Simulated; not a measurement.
Computed with DFT PBE, scalar-relativistic, plane waves, PAW. Cutoff 420 eV, Γ-centred meshes of about 0.25 Å⁻¹ or finer for metals and 0.3 Å⁻¹ for insulators (2π included), Gaussian smearing. No spin polarisation.

Relaxed structures of K2NaLaN2, with energies over the first row. Coordination counts N atoms around K, La and Na (those within 1.25 times the shortest such distance or 1.15 times the sum of covalent radii; a plus sign parts nearer from farther groups; the shortest distance is added where it is long for a bond; a slash parts the counts of unlike sites).

```csv
#,form,sites,V (Å³/atom),coordination,ΔE (meV/atom)
1,P4mm,"K 1b, 1a; Na 1a; La 1b; N 2c",30.4,"K 4/4 from 3.5 Å, Na 4, La 4",0
2,Cmmm,K 4f; Na 2a; La 2c; N 4i,27.0,"K 4, Na 4 from 3.9 Å, La 4",15
3,P4/mmm,K 2h; Na 1b; La 1a; N 2f,32.7,"K 4, Na 8 from 5.1 Å, La 4",19
4,Imm2,K 4d; Na 2b; La 2a; N 4c,29.1,"K 4, Na 2, La 2",65
```

A further structure, relaxed alike:

```yaml
crystal:
  lattice:
    - [10.46768, -1.99672, 0.00000]
    - [10.46768, 1.99672, 0.00000]
    - [-0.03435, 0.00000, 4.66265]
  atoms:
    - { symbol: K, position: [0.60700, 0.60700, 0.74575] }
    - { symbol: K, position: [0.39469, 0.39469, 0.25397] }
    - { symbol: Na, position: [0.77663, 0.77663, 0.75085] }
    - { symbol: La, position: [0.23074, 0.23074, 0.24953] }
    - { symbol: N, position: [0.79601, 0.79601, 0.25155] }
    - { symbol: N, position: [0.19492, 0.19492, 0.74834] }
```

Q: Place it among the others.

A: It is the lowest, 172 meV/atom below row 1, with space group Cm (No. 8) and 32.5 Å³/atom. Counting N atoms around K, La and Na, this cell has K 2, Na 2+2, La 4 and row 1 has K 4/4 from 3.5 Å, Na 4, La 4. K on its first site is surrounded by 2 N at 2.72 Å, 1 Na at 3.55 Å, 2 K at 3.99 Å and 4 La at 4.02 Å; around Na lie 2 N at 2.37 Å, 2 N at 2.63 Å, 4 La at 3.22 Å, 1 K at 3.55 Å and 4 K at 3.94 Å; La is surrounded by 4 N at 2.42–2.45 Å, 4 Na at 3.22 Å, 1 K at 3.43 Å, 2 La at 3.99 Å and 4 K at 4.02 Å; N on its first site is surrounded by 2 Na at 2.37 Å, 2 La at 2.42 Å and 2 K at 2.87 Å; 2 more sites not described.

For metals, differences of a few meV/atom aren't resolved. A magnetic state wasn't ruled out in cells without spin, among them P4mm, Cmmm. With atoms moved at random, the further cell came back. Row 1, row 2, row 3 and row 4 had no clear such test and can be saddle points. Some structure types and database cells were kept out of the candidates from the start, so a known form may be missing.

Wall-clock times, where recorded: PBE cell relaxation (5 runs, 6 atoms), 1.8 to 14 min each on one thread; PBE phonon run, 18 min on 3 threads. They ran on Arm Neoverse V1. Launch command of the longest: `dft run input.yaml --threads 3 --pin off --max-ram 7680MiB --backend cpu --events-out ev --progress --plain --runs-dir out`. Each time covers all that its run computed. The hosts were shared, so the times are rough. The program was a development build.
